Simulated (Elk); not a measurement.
**From one compound to its isoelectronic neighbours**

In a virtual crystal each site holds one averaged atom with a fractional nuclear charge, a model of a random alloy or of doping without local disorder.

The cell is held:

```
cell (Å)
  0.0000 2.2041 2.2041
  2.2041 0.0000 2.2041
  2.2041 2.2041 0.0000
atom  nuclear charge  fractional position
  1  47.96  0.0000 0.0000 0.0000
  2  8.04  0.5000 0.5000 0.5000
```

The cell is a prototype at a set volume, not relaxed; it needn't be the stable phase.

Level of theory: DFT with LDA, with spin–orbit coupling, in Elk 11.2.3 (with local patches); a Γ-centred 12×12×12 k mesh, Fermi–Dirac smearing of 0.027 eV, R·Kmax = 7.5, lmax = 8, sphere radii Z=47.96 1.98, Z=8.04 1.98 bohr, no spin polarisation. all-electron APW+lo with Dirac cores.

Elk's basis wasn't converged run by run.

Atoms 1, 2 change charge, one up and one down. N(EF) comes from the interpolated density of states, gaps from the mesh and a band path.

```tsv
charges	gap (eV)	N(EF), interpolated DOS (states/eV/atom)	sphere electrons − Z, atom 1	interstitial electrons
46.96 (Pd–Ag), 9.04 (F–Ne)	0.00	0.41	-2.622	2.506
47.46 (Ag–Cd), 8.54 (O–F)	0.00	0.18	?	2.522
47.96 (Ag–Cd), 8.04 (O–F)	0.00	0.07	?	2.621
```

Q: What belongs in the row "47.46 (Ag–Cd), 8.54 (O–F)", column "sphere electrons − Z, atom 1"?

A: -2.705.

Q: Give the missing entry: row "47.96 (Ag–Cd), 8.04 (O–F)", column "sphere electrons − Z, atom 1".

A: -2.834.

Time and hardware: 3 timed runs behind this (inputs of 2 atoms) took 3 to 3.1 min of wall time each, on one thread of Arm Neoverse N1. Launch command: `OMP_NUM_THREADS=1 elk`. The hosts were shared with other jobs, which can slow a run.
